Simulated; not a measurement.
Level of theory: DFT PBE, scalar-relativistic, plane waves, PAW. Settings: cutoff 420 eV, Γ-centred meshes spaced at most about 0.3 Å⁻¹, and about 0.25 Å⁻¹ or finer for metals (2π included), Gaussian smearing. No spin polarisation.

These are static total energies at zero pressure.

Compare these two cells of Ge₂F₃, each relaxed at this level.

1.

```
CELL_PARAMETERS angstrom
0.00000 3.74671 5.29096
2.78564 0.00000 5.29096
2.78564 3.74671 0.00000
ATOMIC_POSITIONS crystal
Ge 0.78449 0.21551 0.78449
Ge 0.21551 0.78449 0.21551
F 0.12593 0.12593 0.87406
F 0.87406 0.87406 0.12593
F 0.50000 0.50000 0.50000
```

2.

```
CELL_PARAMETERS angstrom
3.74528 2.16234 2.10636
-3.74528 2.16234 2.10636
0.00000 -4.32468 2.10636
ATOMIC_POSITIONS crystal
Ge 0.26552 0.26552 0.26552
Ge 0.73448 0.73448 0.73448
F 0.50000 0.30990 0.69010
F 0.69010 0.50000 0.30990
F 0.30990 0.69010 0.50000
```

**Question.** Which is lower in energy, and by how much?

**Answer.** Cell 1 is lower, by 108 meV/atom. Cell 1 has space group Fmmm (No. 69), 22.1 Å³/atom and no gap on its mesh; cell 2 has space group R32 (No. 155), 20.5 Å³/atom and no gap. Counting F atoms around Ge (those within 1.25 times the shortest such distance or 1.15 times the sum of covalent radii, 1.27 where that leaves under three; the shortest distance is added where it exceeds 1.18 times the sum of covalent radii), cell 1 has Ge 3 from 2.1 Å and cell 2 has Ge 3. In cell 1, Ge has 3 F at 2.09–2.13 Å; around F on a site of symmetry mm2 lie 2 Ge at 2.09 Å; F on a site of symmetry mmm has 2 Ge at 2.13 Å. In cell 2, Ge has 3 F at 2.06 Å; around F lie 2 Ge at 2.06 Å. Both come from invented guesses. The lowest form computed isn't among them: it has space group P4mm (No. 99), 19.2 Å³/atom and lies 40 meV/atom below the best shown.

Weakly bound directions are ill-defined at this level, which has no dispersion term (Fmmm, R32), and this can change margins and order among such cells. In Fmmm, R32 an odd number of electrons in the primitive cell allows no gap without spin; a larger cell or a magnetic state could open one. A magnetic state wasn't ruled out in cells without spin, among them Fmmm, R32. Cells relaxed within their symmetry can be saddle points. Some structure types and database cells were kept out of the candidates from the start, so a known form may be missing.
